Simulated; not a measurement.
# NbRh3: the cost of one run

Program: an electronic-structure code. Level of theory: DFT PBE, scalar-relativistic, plane waves, PAW. These are calculated values, not measurements.

1 further run of the same task is left out (it didn't finish).

### 1 The system as given

It takes space group Pm-3m (No. 221, cubic). The conventional cell has a = 3.857 Å, b = 3.857 Å, c = 3.857 Å, α = 90.00°, β = 90.00°, γ = 90.00°. Around Nb (site symmetry m-3m) lie 12 Rh at 2.73 Å. Around Rh (site symmetry 4/mmm) lie 4 Nb at 2.73 Å and 8 Rh at 2.73 Å.

Coordinates:

```
CELL_PARAMETERS angstrom
3.85700 0.00000 0.00000
0.00000 3.85700 0.00000
0.00000 0.00000 3.85700
ATOMIC_POSITIONS crystal
Nb 0.00000 0.00000 0.00000
Rh 0.00000 0.50000 0.50000
Rh 0.50000 0.00000 0.50000
Rh 0.50000 0.50000 0.00000
```

This is candidate A: structure reported for this formula (Pm-3m, No. 221).

(A quick probe on a coarse mesh, which set the mesh and smearing, is not shown.)

### 3 Coarse relaxation (candidate A)

The input, input.yaml:

```yaml
crystal:
  lattice:
    - [3.857, 0.0, 0.0]
    - [0.0, 3.857, 0.0]
    - [0.0, 0.0, 3.857]
  atoms:
    - { symbol: Nb, position: [0.0, 0.0, 0.0] }
    - { symbol: Rh, position: [0.0, 0.5, 0.5] }
    - { symbol: Rh, position: [0.5, 0.0, 0.5] }
    - { symbol: Rh, position: [0.5, 0.5, 0.0] }
basis:
  ecutwfc: 420
kpoints:
  mp_grid: { grid: [4, 4, 4] }
hamiltonian:
  xc: pbe
scf:
  occupations: { method: gaussian, width: 0.1 }
  lower_state_search: "off"
output:
  forces: true
  stress: true
  eigenvalues: true
relax:
  adjacent_minimum: "off"
  f_tol: 0.04
  max_steps: 70
  cell: { stress_tol: 0.4 }
```

Launch:

```console
dft run input.yaml --threads 1 --pin off --max-ram 2560MiB --backend cpu --events-out ev --progress --plain --runs-dir out
```

What time and memory should one allow on 1 thread of Intel Xeon Platinum 8488C (Sapphire Rapids), shared host?

About 8 s, with a peak of 0.37 GiB.
